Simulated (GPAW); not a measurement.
Crystal: Te2Os.

```xyz
3
Lattice="0.0000 3.3555 3.3555 3.3555 0.0000 3.3555 3.3555 3.3555 0.0000" Properties=species:S:1:pos:R:3 pbc="T T T"
Os    0.0000    0.0000    0.0000
Te    1.6777    1.6777    1.6777
Te    5.0332    5.0332    5.0332
```

The cell comes from a database or a generator and needn't be the stable form of this composition.

Base run:

```yaml
Program: GPAW 26.7.0
Functional: PBEsol
Potentials_or_basis: PAW data sets generated in the run's folder for this functional
Cutoff: 600 eV
Basis: pw
k_mesh: 7 × 7 × 7
Occupations: fermi-dirac, width 0.05 eV
Spin: no spin polarisation
```

Its results: pressure -12.6 GPa.

Task: The run is repeated on the same cell with these changes: functional from PBEsol to revPBE; potentials or basis from PAW data sets generated in the run's folder for this functional to the program's PAW data sets (release 1.2.1) made for this functional. What comes out?

Result: Pressure -7.2 GPa.

Wall times with 3 atoms in the input: revPBE band structure, 51 s; PBEsol band structure, 54 s. They ran on one thread of Intel Xeon 6975P-C (Granite Rapids). This isn't a like-for-like benchmark. The hosts were shared with other jobs.
